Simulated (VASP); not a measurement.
# Settings for SnTe: cohesive energy

SnTe, Fm-3m (no. 225), 2 atoms in the cell. SCAN; PAW potentials Te, Sn_d (PBE set). VASP 6.6.1.

Wanted: cohesive energy within 0.01 eV/atom.

Starting geometry: cell relaxed first with the same functional; k-point spacing (1/Å): 0.3.

The series start from Cutoff ENCUT (eV): 310; box of the atom (Å): 12; SIGMA of the atom: 0.002; ALGO of the atom: All; k spacing (1/Å): 0.3; SIGMA of the crystal: 0.05; PREC: Accurate; LASPH: .TRUE.. Each series keeps the choices made before it, and each single choice may use up half of a tolerance. Times cover all steps of a run.

## Cutoff ENCUT (eV)

| Cutoff ENCUT (eV) | Cohesive energy (eV/atom) |
|---|---|
| 190 | 3.127 |
| 240 | 3.116 |
| 280 | 3.116 |
| 310 | 3.118 |
| 360 | 3.119 |
| 430 (reference) | 3.119 |

## Box of the atom (Å)

| Box of the atom (Å) | Cohesive energy (eV/atom) | Time (s) |
|---|---|---|
| 6 | 3.249 | 96 |
| 8 | 3.133 | 128 |
| 10 | 3.118 | 175 |
| 12 | 3.116 | 251 |
| 15 (reference) | 3.115 | 685 |

## SIGMA of the atom

| SIGMA of the atom | Cohesive energy (eV/atom) | Time (s) |
|---|---|---|
| 0.2 | 3.141 | 405 |
| 0.1 | 3.118 | 354 |
| 0.05 | 3.118 | 304 |
| 0.01 | 3.118 | 216 |
| 0.002 (reference) | 3.118 | 175 |

## Question

The rows run from the loosest to the tightest. For each series: choose the loosest value from which every tighter one stays within half of the tolerance.

## Answer

- Cutoff ENCUT (eV): 240
- box of the atom (Å): 10
- SIGMA of the atom: 0.1

## All choices together

| Input | Cohesive energy (eV/atom) |
|---|---|
| program defaults with spin kept, a smaller box and a coarser mesh (naive) | 3.145 |
| chosen settings | 3.118 |
| reference settings throughout | 3.118 |

The chosen settings stay within the tolerance of the reference run, but the reference itself isn't shown to be converged in: k spacing (1/Å), SIGMA of the crystal.

## The input

INCAR.step1:
```
SYSTEM = SnTe
PREC = Accurate
ENCUT = 240
EDIFF = 1E-6
ISMEAR = 0
SIGMA = 0.1
LREAL = .False.
LASPH = .True.
ALGO = All
NELM = 300
LWAVE = .False.
LCHARG = .False.
METAGGA = SCAN
LMIXTAU = .True.
ISYM = 0
ISPIN = 2
MAGMOM = 2
ISEARCH = 1
LMAXMIX = 4
NBANDS = 9
```

INCAR.step2, as INCAR.step1 but for:
```
- NBANDS = 9
+ NBANDS = 13
```

INCAR.step3:
```
SYSTEM = SnTe
PREC = Accurate
ENCUT = 240
EDIFF = 1E-6
ISMEAR = 0
SIGMA = 0.05
LREAL = .False.
LASPH = .True.
ALGO = Normal
NELM = 120
LWAVE = .False.
LCHARG = .False.
METAGGA = SCAN
LMIXTAU = .True.
KPAR = 4
```

KPOINTS.step1:
```
Automatic mesh
0
Gamma
  1 1 1
  0 0 0
```

KPOINTS.step3:
```
Automatic mesh
0
Gamma
  6 6 6
  0 0 0
```

POSCAR.step1:
```
Te
1.0
   10.0000000000      0.0000000000      0.0000000000
    0.0000000000     10.4000000000      0.0000000000
    0.0000000000      0.0000000000     10.8000000000
Te
1
Direct
    0.5000000000      0.5000000000      0.5000000000
```

POSCAR.step2:
```
Sn
1.0
   10.0000000000      0.0000000000      0.0000000000
    0.0000000000     10.4000000000      0.0000000000
    0.0000000000      0.0000000000     10.8000000000
Sn
1
Direct
    0.5000000000      0.5000000000      0.5000000000
```

POSCAR.step3:
```
SnTe
1.0
    4.4748469179      0.0000000000      0.0000000000
    2.2374234589      3.8753311089      0.0000000000
    2.2374234589      1.2917770363      3.6536972086
Te Sn
1 1
Direct
    0.5000000000      0.5000000000      0.5000000000
    0.0000000000      0.0000000000      0.0000000000
```

Commands (each step's output is kept before the next begins):
```
cat potpaw_PBE.64/Te/POTCAR > POTCAR
cp INCAR.step1 INCAR
cp KPOINTS.step1 KPOINTS
cp POSCAR.step1 POSCAR
mpirun -np 4 vasp_gam > vasp.out
cat potpaw_PBE.64/Sn_d/POTCAR > POTCAR
rm WAVECAR CHG
cp INCAR.step2 INCAR
cp POSCAR.step2 POSCAR
mpirun -np 4 vasp_gam > vasp.out
cat potpaw_PBE.64/Te/POTCAR potpaw_PBE.64/Sn_d/POTCAR > POTCAR
rm WAVECAR CHG
cp INCAR.step3 INCAR
cp KPOINTS.step3 KPOINTS
cp POSCAR.step3 POSCAR
mpirun -np 4 vasp_std > vasp.out
```

Limits: Spin-orbit coupling, left out here, lowers the free atoms of heavy p elements, by some tenths of an eV to about one.

The chosen input took VASP 6.6.1 354 s on 4 cores (AMD EPYC 7R43 (Zen 3)), a shared host.

## An input that fails: atoms smeared 0.5 eV wide and run with ALGO = Normal

It runs to its end, but against the unchanged starting input it is off by 0.030 eV/atom in the cohesive energy.

Changes against the starting input:
```
(steps 1 and 2)
- SIGMA = 0.002
- ALGO = All
- ISYM = 0
- ISEARCH = 1
+ SIGMA = 0.5
+ ALGO = Normal
+ ISYM = 2
```
